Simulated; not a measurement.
The elements of this relaxed trial crystal are hidden behind letters.

```
lattice vectors (Å)
   5.5226    0.0000    0.0000
   0.0000    5.5226    0.0000
   0.0000    0.0000    3.1017
fractional positions
X 0.0000 0.0000 0.5000
Z 0.0000 0.5000 0.0000
Z 0.5000 0.0000 0.0000
Q 0.2377 0.2377 0.5000
Q 0.7623 0.7623 0.5000
Q 0.7623 0.2377 0.5000
Q 0.2377 0.7623 0.5000
```

All numbers below come from DFT PBE, scalar-relativistic, plane waves, PAW. Plane waves to 420 eV, a 6×6×10 mesh through Γ for the 7-atom cell and 0.10 eV Gaussian smearing; collinear spin.

- Space group: P4/mmm (No. 123)
- Conventional cell: a = 5.523 Å, c = 3.102 Å
- Volume per atom: 13.51 Å³
- Density: 6.43 g/cm³
- Energy over the elements: −0.73 eV/atom
- Gap on the 6×6×10 mesh of the 7-atom cell: 0 eV (a metal)
- Net moment per atom: 0.15 μB

Energies are uncorrected and count from the elements' standard states at the same level.

Question: X is a d-block element of period 4, Z is a p-block element of period 5 and Q is a p-block element of period 2. Which elements are they?

Answer: X = Co, Z = Sb, Q = O, so the formula is CoSb2O4. Density times volume gives a mean mass of 6.43 × 13.51/1.6605 = 52.3 u per atom, and this set has 52.3 u. Co is surrounded by 4 O at 1.86 Å; Sb has 8 O at 2.50 Å; O is surrounded by 1 Co at 1.86 Å and 4 Sb at 2.50 Å. Other sets within the hints have nearly the same mass, so mass alone doesn't settle it; this one was computed.

Spin–orbit coupling, which can matter for Sb, is left out. In such compounds of Co a zero gap at this level may well be an artefact, since no Hubbard U is applied. The magnetic state reached may not be the lowest. Symmetry constrained the relaxation, so the result can be a saddle point. Another cell of the same search, in Fmmm, lies 94 meV/atom lower, so this cell isn't the stable form at this level.

Cost: 3 of the runs behind this (PBE cell relaxation; inputs of 7 atoms) needed 1.7 to 8.4 min of wall time each, on one thread of Arm Neoverse V1. Launch command: `dft run input.yaml --threads 1 --pin off --max-ram 2560MiB --backend cpu --events-out ev --progress --plain --runs-dir out`. The hosts were shared, so the times are rough. The program was a development build.
